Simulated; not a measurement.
A generator proposed this cell of SnGe₃O₄.

```
Sn Ge O
1.0
     2.53895   -2.53813    0.00000
     2.53895    2.53813    0.00000
     0.00000    0.00000    9.47956
Sn Ge O
1 3 4
Direct
  0.26345 0.26345 0.13614
  0.73655 0.73655 0.86386
  0.76345 0.76345 0.36386
  0.23655 0.23655 0.63614
  0.76194 0.26194 0.25000
  0.23806 0.73806 0.75000
  0.73806 0.23806 0.75000
  0.26194 0.76194 0.25000
```

Level of theory: DFT PBE, scalar-relativistic, plane waves, PAW. Settings: cutoff 420 eV, Γ-centred mesh 6×6×2 on the computed 8-atom cell, Gaussian smearing of 0.10 eV; no spin polarisation.

Formation energies are uncorrected and refer to the elements' standard structures at the same level (O₂ as a molecule). The references include grey tin.

Q: Estimate its pressure, forces and energy as it stands.

A: The pressure is 6.8 GPa (the mean over three directions, positive in compression), the largest force is 3.23 eV/Å, and the energy is −1.04 eV/atom against the elements. The shortest distance is 2.09 Å.

Q: How much does it gain on relaxing, and where does it end?

A: Relaxing gains about 0.05 eV/atom in 11 ionic steps and ends at −1.092 eV/atom on the finer mesh. The symmetry goes from Cm (No. 8) to P4mm (No. 99). The volume per atom grows by 4.8 %, from 15.3 to 16.0 Å³. The shortest distance goes from 2.09 Å (Ge–O and Sn–O) to 2.10 Å (Ge–O). Conventional cell: a = 3.690 Å, c = 9.403 Å. Sn has 4 O at 2.22 Å; Ge on its first site has 4 O at 2.10 Å; around O on its first site lie 2 Ge at 2.11 Å, 2 Sn at 2.22 Å and 4 O at 2.61 Å; 3 more sites not described.

The last run used an 8×8×4 mesh (in the run's order of axes) for its 8-atom cell and Gaussian smearing of 0.02 eV. No dispersion correction is applied, so the spacing and binding between layers, chains or molecules are poorly described. The relaxation can't lower the symmetry of the start. A structure relaxed within its symmetry needn't be a true minimum. Another cell of SnGe3O4 relaxed alike, in P1, lies 109 meV/atom lower, so this cell isn't the stable form at this level.

Wall time of the runs with 8 atoms in the input, where recorded: PBE single point, 31 s; PBE cell relaxation (3 runs), 4 to 16 min each. They ran on one thread of Intel Xeon at 2.5 GHz (Skylake/Cascade Lake). Launch command: `dft run input.yaml --threads 1 --pin off --max-ram 2560MiB --backend cpu --events-out ev --progress --plain --runs-dir out`. The times give a sense of scale, and aren't a controlled comparison. The hosts were shared, and the program was a development build.
